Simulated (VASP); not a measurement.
# PbTe: core levels, initial state, by functional and GGA

PbTe, Fm-3m (no. 225), 2 atoms in the cell.

| Functional | GGA | LASPH | Core level of Te (eV) | Core level of Pb (eV) | Time (s) |
|---|---|---|---|---|---|
| LDA | CA | .True. | 553.87 | 128.87 | 3.9 |
| PBE | PE | .True. | 554.04 | 128.27 | 5.2 |
| PBEsol | PS | .True. | 553.95 | 128.17 | 5.1 |
| RPBE | RP | .True. | 554.16 | 128.33 | 6.1 |
| PBE | PE | .False. | 554.04 | 128.27 | 5.5 |

Limits: Levels are depths of Pb 4f, Te 3d below the valence top.

## Input of the first row

INCAR:
```
SYSTEM = TePb
GGA = CA
PREC = Accurate
ENCUT = 400
EDIFF = 1E-7
LREAL = .False.
LASPH = .True.
ALGO = Normal
NELM = 120
LWAVE = .False.
LCHARG = .False.
ISMEAR = 0
SIGMA = 0.02
KPAR = 2
ICORELEVEL = 1
```

KPOINTS:
```
k-points
0
Gamma
  7 7 7
```

POSCAR:
```
TePb
1.0
    0.0000000000      3.2310000000      3.2310000000
    3.2310000000      0.0000000000      3.2310000000
    3.2310000000      3.2310000000      0.0000000000
Pb Te
1 1
Direct
    0.0000000000      0.0000000000      0.0000000000
    0.5000000000      0.5000000000      0.5000000000
```

Commands:
```
cat potpaw_LDA.64/Pb_d/POTCAR potpaw_LDA.64/Te/POTCAR > POTCAR
mpirun -np 2 vasp_std > vasp.out
```

Changes of the last row against the first:
```
- GGA = CA
- LASPH = True
+ GGA = PE
+ LASPH = False
- cat potpaw_LDA.64/Pb_d/POTCAR potpaw_LDA.64/Te/POTCAR > POTCAR
+ cat potpaw_PBE.64/Pb_d/POTCAR potpaw_PBE.64/Te/POTCAR > POTCAR
```

VASP 6.6.1 took 3.9 s on 2 cores (Intel Xeon 6975P-C (Granite Rapids)), a shared host.
